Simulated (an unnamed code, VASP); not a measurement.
Al: VASP beside the unnamed code

Contents of INCAR:

```
PREC = Accurate
ENCUT = 520
EDIFF = 1E-6
ISMEAR = -1
SIGMA = 0.08
LREAL = False
LASPH = True
NELM = 80
ALGO = Normal
ISIF = 2
LWAVE = False
LCHARG = False
GGA = PE
NBANDS = 10
```

File KPOINTS:

```
Automatic mesh
0
Gamma
  14 14 10
```

The input POSCAR:

```
Al
1.0
    2.0205472810      2.0205472810      0.0000000000
   -2.0205472810      2.0205472810      0.0000000000
    0.0000000000      0.0000000000      4.0410945620
Al
2
Direct
    0.0000000000      0.0000000000      0.0000000000
    0.5000000000      0.5000000000      0.5000000000
```

Input for the unnamed code:

```yaml
crystal:
  lattice:
    - [2.020547281, 2.020547281, 0.0]
    - [-2.020547281, 2.020547281, 0.0]
    - [0.0, 0.0, 4.041094562]
  atoms:
    - { symbol: Al, position: [0.0, 0.0, 0.0] }
    - { symbol: Al, position: [0.5, 0.5, 0.5] }
kpoints:
  mp_grid: { grid: [14, 14, 10] }
scf:
  occupations: { method: fermi_dirac, width: 0.08 }
hamiltonian:
  xc: pbe
  pseudopotentials: { kind: paw }
output:
  forces: true
  stress: true
  eigenvalues: true
```

Alike in both runs: task single point; functional PBE; k mesh 14 × 14 × 10; occupations fermi-dirac, width 0.08 eV; no spin polarisation.

|  | VASP | unnamed code |
| --- | --- | --- |
| version | VASP 6.6.1 | unnamed code |
| potentials or method | VASP PAW PBE potentials, release 64 (Al) | PAW with the unnamed code's default frozen-core files, scalar-relativistic |
| plane-wave cutoff (eV) | 520 | 420 |
| valence electrons in the cell | 6 | 6 |

```tsv
	VASP	unnamed code	unnamed code less VASP
pressure (GPa)	-0.1	0.0	+0.04
```

With one functional, cell and mesh, what is left measures potentials, basis and numerics.

Caveats: the run breaks the cell's symmetry a little (VASP).

How long it took:

- unnamed code: 1.4 s of wall time on 1 thread of an Intel Xeon 6975P-C (Granite Rapids), started by `dft run input.yaml --threads 1 --pin off --max-ram 3584MiB --backend cpu --events-out ev --progress --plain --runs-dir out`.

Each time is that of a single run on a shared host, so it is rough. A run may also have computed things that aren't shown. The unnamed code was a development build.
